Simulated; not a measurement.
Steps from a short run of molecular dynamics on a 2×2×2 supercell (24 atoms) of PtS2 (fluorite), relaxed with r2SCAN; forces from PBEsol in a PAW code, 2×2×2 mesh, Fermi-Dirac smearing of 0.026 eV, Langevin thermostat and barostat (NPT), set at 300 K. Spin polarisation is off, nuclei are classical, and the run is far too short for thermal averages. The structure comes from a prototype and may be hypothetical.

Q: At 12 fs the positions in Å are
```
cell (Å): 0.000 5.947 5.947; 5.947 0.000 5.947; 5.947 5.947 0.000
Pt  -0.001  -0.031   0.002
S    1.528   1.559   1.458
S    4.495   4.407   4.463
Pt   2.964   2.993  -0.003
S    4.482   4.434   1.468
S    7.468   7.431   4.472
Pt   2.966   0.002   2.959
S    4.487   1.434   4.490
S    7.453   4.471   7.424
Pt   5.949   2.980   2.980
S    7.461   4.504   4.470
S   10.315   7.447   7.444
Pt   0.012   2.958   2.962
S    1.420   4.489   4.423
S    4.469   7.421   7.446
Pt   2.989   5.945   2.988
S    4.448   7.452   4.475
S    7.447  10.431   7.450
Pt   2.981   2.965   5.966
S    4.504   4.437   7.454
S    7.367   7.447  10.440
Pt   5.940   5.957   5.927
S    7.407   7.467   7.406
S   10.383  10.471  10.399
```
What are the forces, and how far does the free energy (smearing included) lie above that of step 0, with the atoms on their sites?

A: 3.7 meV an atom; forces in eV/Å:
```
cell (Å), as above: 0.000 5.947 5.947; 5.947 0.000 5.947; 5.947 5.947 0.000
Pt  -0.088   0.089  -0.256
S   -0.285  -0.217   0.262
S   -0.219   0.192  -0.038
Pt  -0.028   0.115   0.046
S    0.081   0.100   0.125
S   -0.213   0.186  -0.187
Pt   0.169   0.053   0.161
S   -0.162   0.174  -0.026
S    0.119   0.116   0.067
Pt  -0.035  -0.127   0.010
S   -0.135  -0.095  -0.105
S    0.315  -0.184   0.232
Pt  -0.003   0.240  -0.047
S    0.389  -0.068   0.073
S   -0.058  -0.115   0.007
Pt  -0.195   0.051  -0.137
S   -0.004  -0.221  -0.114
S    0.066   0.140  -0.160
Pt   0.000  -0.137   0.043
S   -0.098  -0.046  -0.133
S    0.286   0.055  -0.197
Pt   0.121   0.025   0.184
S    0.000   0.052   0.129
S   -0.023  -0.378   0.060
```

Q: At 30 fs the positions in Å are
```
cell (Å): 0.000 5.922 5.922; 5.922 0.000 5.922; 5.922 5.922 0.000
Pt  -0.002  -0.072  -0.024
S    1.563   1.615   1.427
S    4.491   4.317   4.424
Pt   2.924   3.011  -0.021
S    4.490   4.403   1.416
S    7.429   7.430   4.453
Pt   2.931   0.009   2.926
S    4.514   1.364   4.527
S    7.417   4.503   7.387
Pt   5.909   2.976   2.963
S    7.444   4.522   4.442
S   10.181   7.414   7.441
Pt   0.024   2.928   2.937
S    1.341   4.509   4.353
S    4.446   7.346   7.422
Pt   2.986   5.920   2.980
S    4.399   7.431   4.449
S    7.410  10.459   7.403
Pt   2.972   2.936   5.970
S    4.509   4.393   7.444
S    7.253   7.444  10.430
Pt   5.912   5.951   5.876
S    7.346   7.520   7.348
S   10.292  10.473  10.312
```
What are the forces, and how far does the free energy (smearing included) lie above that of step 0, with the atoms on their sites?

A: 10.6 meV an atom; forces in eV/Å:
```
cell (Å), as above: 0.000 5.922 5.922; 5.922 0.000 5.922; 5.922 5.922 0.000
Pt  -0.105   0.131  -0.146
S   -0.467  -0.187   0.568
S   -0.477   0.384   0.066
Pt   0.039   0.211  -0.010
S    0.045  -0.016   0.188
S   -0.229   0.296  -0.263
Pt   0.246   0.086   0.119
S   -0.503   0.287  -0.090
S    0.287   0.232  -0.009
Pt  -0.012  -0.265  -0.101
S   -0.319  -0.096  -0.116
S    0.646  -0.311   0.336
Pt  -0.045   0.334  -0.103
S    0.774  -0.162   0.106
S    0.030  -0.101   0.024
Pt  -0.375   0.092  -0.197
S   -0.012  -0.484  -0.069
S    0.189   0.124  -0.304
Pt  -0.038  -0.028  -0.052
S   -0.152  -0.193  -0.378
S    0.566   0.220  -0.332
Pt   0.104   0.027   0.413
S   -0.087   0.071   0.204
S   -0.106  -0.652   0.145
```

Q: At 90 fs the positions in Å are
```
cell (Å): 0.000 5.879 5.879; 5.879 0.000 5.879; 5.879 5.879 0.000
Pt  -0.046  -0.129  -0.115
S    1.567   1.671   1.429
S    4.230   4.237   4.290
Pt   2.762   3.091  -0.118
S    4.516   4.258   1.234
S    7.261   7.633   4.425
Pt   2.817  -0.018   2.884
S    4.297   1.396   4.719
S    7.377   4.716   7.178
Pt   5.817   2.958   2.935
S    7.131   4.697   4.341
S   10.351   7.190   7.585
Pt   0.055   2.899   2.886
S    1.439   4.512   4.262
S    4.478   7.167   7.549
Pt   2.962   5.866   2.934
S    4.164   7.225   4.529
S    7.462  10.460   7.222
Pt   2.905   2.923   5.978
S    4.464   4.110   7.231
S    7.234   7.682  10.218
Pt   5.872   5.966   5.799
S    7.174   7.720   7.242
S   10.148  10.208  10.110
```
What are the forces, and how far does the free energy (smearing included) lie above that of step 0, with the atoms on their sites?

A: -20.4 meV an atom; forces in eV/Å:
```
cell (Å), as above: 0.000 5.879 5.879; 5.879 0.000 5.879; 5.879 5.879 0.000
Pt   0.054   0.367   0.494
S   -0.115   0.244   0.304
S    0.046  -0.146  -0.550
Pt   1.063  -0.442   0.378
S   -0.242  -0.293  -0.057
S   -0.378  -0.631   0.080
Pt   0.492   0.759   0.378
S   -0.354  -0.848  -0.263
S    0.644   0.233   0.000
Pt  -0.589   0.562  -0.293
S   -0.021   0.039  -1.201
S    0.295  -0.581   0.280
Pt  -0.610   0.326  -0.228
S   -0.767   1.005  -0.522
S    0.098  -0.646   0.327
Pt  -0.213   0.060   0.410
S    0.004  -0.333   0.616
S    0.126   0.566  -0.300
Pt   0.109   0.373  -0.735
S    0.867   0.254  -0.008
S   -0.155  -0.767   0.219
Pt  -0.408   0.533   0.515
S    0.222  -0.671   0.387
S   -0.168   0.037  -0.232
```

Q: At 96 fs the positions in Å are
```
cell (Å): 0.000 5.884 5.884; 5.884 0.000 5.884; 5.884 5.884 0.000
Pt  -0.046  -0.138  -0.116
S    1.577   1.700   1.411
S    4.209   4.245   4.277
Pt   2.753   3.104  -0.124
S    4.535   4.244   1.206
S    7.236   7.682   4.442
Pt   2.816  -0.023   2.893
S    4.266   1.406   4.750
S    7.395   4.741   7.149
Pt   5.822   2.968   2.941
S    7.095   4.720   4.316
S   10.390   7.151   7.632
Pt   0.059   2.907   2.885
S    1.430   4.531   4.266
S    4.504   7.174   7.597
Pt   2.965   5.871   2.940
S    4.140   7.226   4.550
S    7.483  10.479   7.208
Pt   2.902   2.930   5.984
S    4.503   4.079   7.211
S    7.260   7.703  10.213
Pt   5.874   5.976   5.803
S    7.180   7.728   7.264
S   10.163  10.187  10.120
```
What are the forces, and how far does the free energy (smearing included) lie above that of step 0, with the atoms on their sites?

A: -25.9 meV an atom; forces in eV/Å:
```
cell (Å), as above: 0.000 5.884 5.884; 5.884 0.000 5.884; 5.884 5.884 0.000
Pt   0.000   0.511   0.519
S   -0.146   0.130   0.498
S    0.074  -0.232  -0.594
Pt   1.222  -0.493   0.381
S   -0.256  -0.344  -0.021
S   -0.292  -0.827   0.149
Pt   0.559   0.798   0.395
S   -0.242  -1.044  -0.302
S    0.746   0.202   0.092
Pt  -0.619   0.586  -0.269
S    0.127   0.033  -1.286
S    0.433  -0.490   0.111
Pt  -0.671   0.300  -0.269
S   -0.775   1.022  -0.659
S   -0.031  -0.801   0.273
Pt  -0.364   0.001   0.454
S    0.044  -0.370   0.747
S    0.246   0.650  -0.205
Pt  -0.016   0.386  -0.662
S    0.769   0.374  -0.025
S   -0.374  -0.717   0.211
Pt  -0.485   0.679   0.525
S    0.395  -0.647   0.336
S   -0.342   0.292  -0.399
```

Run time: the PBEsol dynamics run behind this (24 atoms in its input) needed 4.8 min of wall time on 4 threads of Arm Neoverse V2, with a peak memory of 2 GiB. Launch command: `dft run input.yaml --threads 4 --pin off --max-ram 3686MiB --backend cpu --events-out ev --progress --plain --runs-dir out`. The host was shared, so the time is rough. The program was a development build.
